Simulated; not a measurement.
Sc, dhcp: geometry optimisation

Level of theory: DFT, LDA (PW92), plane waves (420 eV) with PAW, scalar-relativistic. The PAW files were generated under PBE, with cores re-solved for the functional.

k-point mesh 11×11×3, Fermi-Dirac smearing 0.1 eV, no spin polarisation. Cell and atoms relax.

Starting structure:

```
CELL_PARAMETERS angstrom
3.28219 0.00000 0.00000
-1.64109 2.84246 0.00000
0.00000 0.00000 10.71962
ATOMIC_POSITIONS crystal
Sc 0.00000 0.00000 0.00000
Sc 0.00000 0.00000 0.50000
Sc 0.33333 0.66667 0.25000
Sc 0.66667 0.33333 0.75000
```

What cell does the relaxation end in?

P6_3/mmc with a = 3.191 Å, c = 10.196 Å (c/a = 3.195); 22.48 Å³ per atom against 25.00 at the start (-10.1 %).

How much energy does the relaxation gain?

46.2 meV per atom.

Cost: the run behind this (4 atoms in its input) took 17 s on 2 threads of Arm Neoverse N1. The host was shared, and the program was a development build.
